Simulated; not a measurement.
Input

```yaml
crystal:
  lattice:
    - [0.0, 3.407618563, 3.407618563]
    - [3.407618563, 0.0, 3.407618563]
    - [3.407618563, 3.407618563, 0.0]
  atoms:
    - { symbol: "Y", position: [0.125, 0.125, 0.125] }
    - { symbol: "Y", position: [0.875, 0.875, 0.875] }
hamiltonian:
  xc: r2scan
  pseudopotentials:
    kind: paw
    paw:
      "Y": "pseudopotentials/Y.paw"
basis:
  ecutwfc: 500
  fft_grid_basis: typed
kpoints:
  mp_grid: { grid: [9, 9, 9], shift: [0, 0, 0] }
magnetization:
  spin_polarized: false
scf:
  occupations: { method: fermi_dirac, width: 0.1 }
  lower_state_search: "off"
output:
  stress: true
```

Output

```
Engine: dft, x86_64-unknown-linux-gnu
Pseudopotentials: kind: paw
Pseudopotential: Y, paw, valence charge 11, recommended cutoff 500 eV (meta_gga) 
Functional definition: r2SCAN
  parameter k0 = 0.174
  parameter k1 = 0.065
  parameter a1 = 4.9479
  exchange = r2scan_x(k0 = k0, k1 = k1, a1 = a1)
  correlation = r2scan_c
Crystal: 2 atoms, lattice volume = 79.138 Å³
Basis set: ecut = 500 eV, 1989 PW (Γ), exchange–correlation on 144×144×144 points (64 copies of the dense FFT grid, shifted against one another)
Bands: 15, of which v1, the nominal top of the filled ones, is band 11 counted from 1 (10 counted from 0)
Symmetry: 48 space group operations
Space group: Fd-3m (ITA 227), of the structure as read, at distance tolerance 4.3e-5 Å
k-points: 35 of 729
Non-local potential: Y, projectors of the file, l = 0: 3, l = 1: 2, l = 2: 2, l = 3: 1
PAW form: soft (Blöchl's): semilocal exchange-correlation on the pseudo side does not see the compensation charge
PAW frozen core: Y, regenerated for the run's functional (the file was generated under x = pbe(κ = 0.804, μ = 0.2195149727645171), c = pbe(β = 0.06672455060314922))
PAW one-centre angular grid: Y, 590 points (default); XC on 160 Gauss nodes
Initial density: superposition of atomic densities (neutral atoms: chi_scale 0, normalization atom), corrected by the library's trained network
Initial wavefunctions: pseudopotential atomic-orbital guess
Functional: x = r2scan, c = r2scan; τ floored in thin density (d = 2e-4 eV/Å³)
SCF iter   1: F=-7715.192936 eV  HF=-7715.115505 eV  |F-HF|=7.74e-2  |Δ(HF+E_count)|=         —  Δρ=7.51e-3  dr2=6.45e-2  dr2_τ=6.27e-3  ethr=1.77e-3  ⟨swp⟩=4.1  Hψ=2552  notcnv=0
SCF iter   2: F=-7715.213417 eV  HF=-7715.215056 eV  |F-HF|=1.64e-3  |Δ(HF+E_count)|=   9.96e-2  Δρ=5.47e-3  dr2=3.65e-2  dr2_τ=4.64e-4  ethr=2.93e-4  ⟨swp⟩=2.5  Hψ=1316  notcnv=0
SCF iter   3: F=-7715.221687 eV  HF=-7715.220904 eV  |F-HF|=7.83e-4  |Δ(HF+E_count)|=   5.85e-3  Δρ=1.05e-3  dr2=2.37e-3  dr2_τ=2.14e-4  ethr=1.66e-4  ⟨swp⟩=2.4  Hψ=970  notcnv=0
SCF iter   4: F=-7715.222176 eV  HF=-7715.221852 eV  |F-HF|=3.24e-4  |Δ(HF+E_count)|=   9.48e-4  Δρ=4.23e-4  dr2=2.92e-4  dr2_τ=2.58e-6  ethr=1.08e-5  ⟨swp⟩=2.1  Hψ=824  notcnv=0
SCF iter   5: F=-7715.222360 eV  HF=-7715.222279 eV  |F-HF|=8.15e-5  |Δ(HF+E_count)|=   4.27e-4  Δρ=1.88e-4  dr2=2.49e-5  dr2_τ=1.42e-6  ethr=1.33e-6  ⟨swp⟩=2.8  Hψ=1091  notcnv=0
SCF iter   6: F=-7715.222407 eV  HF=-7715.222400 eV  |F-HF|=6.82e-6  |Δ(HF+E_count)|=   1.21e-4  Δρ=5.51e-5  dr2=1.46e-6  dr2_τ=2.54e-7  ethr=1.13e-7  ⟨swp⟩=2.9  Hψ=989  notcnv=0
SCF iter   7: F=-7715.222410 eV  HF=-7715.222409 eV  |F-HF|=8.20e-7  |Δ(HF+E_count)|=   9.20e-6  Δρ=1.44e-5  dr2=1.39e-7  dr2_τ=3.22e-9  ethr=6.66e-9  ⟨swp⟩=3.1  Hψ=1048  notcnv=0
SCF iter   8: F=-7715.222411 eV  HF=-7715.222411 eV  |F-HF|=3.43e-8  |Δ(HF+E_count)|=   1.24e-6  Δρ=2.74e-6  dr2=5.48e-9  dr2_τ=1.85e-10  ethr=4.55e-10  ⟨swp⟩=5.0  Hψ=1908  notcnv=0
SCF 1 converged in 8 iterations: F = -7715.222411 eV  dr2 = 5.48e-9
SCF converged after 8 iterations
Free energy (F): -7715.222411 eV
Harris-Foulkes:  -7715.222411 eV  (|F-HF|=3.43e-8)
Internal energy: -7715.098215 eV  (E = F + TS)
E sigma→0 (E₀):  -7715.160313 eV
Entropy (-TS):   -0.124195 eV (-62.098 meV/atom)
Fermi energy:    7.092684 eV
--- Per-component energies (eV) ---
  E_band       = -317.786298
  E_kinetic    = 611.370248
  E_local      = -1553.235466  (includes V_loc(G=0)·N_el)
  E_nonlocal   = 102.422773
  E_hartree    = 519.337978
  E_xc         = -333.468024
  E_vxc        = -441.742321  (∫ρ·V_xc dr)
  E_paw        = -5684.049920  (= ΣΔE_a)
  E_vpaw       = -100.167817  (= ΣTr[D̂ρ^β])
  E_aug_tail   = 0.000006  (compensation charges beyond the density's cutoff)
  E_vtau       = 24.890949  (kinetic-family band-sum trace: ∫τ·v_τ [+ j·A + Jᵃ·Aᵃ] dr)
  E_ewald      = -1377.167905
  E_core_change = -0.307907  (= ΣΔE_core)
  E_smearing   = -0.124195  (= −TS)
  E_closure    = 0.000000  (closes the sum)
  Σ components = -7715.222411   (vs F -7715.222411, Δ=0.00e0)
--- Stress (GPa, compression-positive) ---
        0.483928       0.000000       0.000000
        0.000000       0.483928      -0.000000
       -0.000000       0.000000       0.483928
  P = ⅓ Tr σ = 0.4839 GPa (4.839 kbar)
```

Command:

```sh
dft run input.yaml --threads 1 --pin off --max-ram 3584MiB --backend cpu --events-out ev --progress --plain --runs-dir out
```

On 1 thread of Intel(R) Xeon(R) Platinum 8259CL CPU @ 2.50GHz (Skylake/Cascade Lake) (shared host) this took about 8.7 s of wall time and 8.7 s of CPU time.
